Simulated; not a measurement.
Formation energy of AuCu3-type LaPb3

Computed with an electronic-structure code (plane waves, PAW, 420 eV cutoff): PBE, scalar-relativistic, no spin polarisation, 8×8×8 k-mesh, Gaussian smearing of 0.05 eV; PAW files: the program's generated set soft_2.

The start was a prototype's sites filled with these elements; the Crystallography Open Database holds the compound in this structure.

The structure is cubic, space group Pm-3m (No. 221). The conventional cell has a = 4.978 Å, b = 4.978 Å, c = 4.978 Å, α = 90.00°, β = 90.00°, γ = 90.00°. Around La (site symmetry m-3m) lie 12 Pb at 3.52 Å. Pb (site symmetry 4/mmm) is surrounded by 4 La at 3.52 Å and 8 Pb at 3.52 Å. (Shells end 15 % past the nearest neighbour.)

The elements were computed in their standard states with the same datasets, cutoff and functional. Total energies depend on the potentials used, so only differences within one code and one set of settings carry meaning.

Energy of the relaxed cell (4 atoms, smearing extrapolated to zero): -41971.110 eV. Elements, in eV/atom: La -6250.096, Pb -11906.418.

Problem. What is the formation energy?

Solution. [-41971.110 − (1 × -6250.096 + 3 × -11906.418)] / 4 = -0.44 eV/atom, or -42 kJ per mole of atoms.

The value is for 0 K, without zero-point energy. A negative value shows stability against the elements alone, not against other compounds or structures.

The calculation's cell holds 53 valence electrons, an odd number. Without magnetic order each band takes two, so one stays part-filled and the crystal must be a metal. (Only strong correlation, outside this picture, could make a Mott insulator of it.)

For elements this heavy, spin–orbit coupling would shift levels and gaps; it isn't included here. The relaxed cell is 4 % larger in volume than the cell of this structure in the Crystallography Open Database (29.52 Å³/atom, 1968).

Cost: the PBE single point behind this (4 atoms in its input) needed 12 s (wall time) on 4 threads of Intel Xeon Platinum 8488C (Sapphire Rapids), with a peak memory of 0.7 GiB. The command was `dft run input.yaml --threads 4 --pin off --max-ram 7168MiB --backend cpu --events-out ev --progress --plain --runs-dir out`. The host was shared, and the program was a development build.
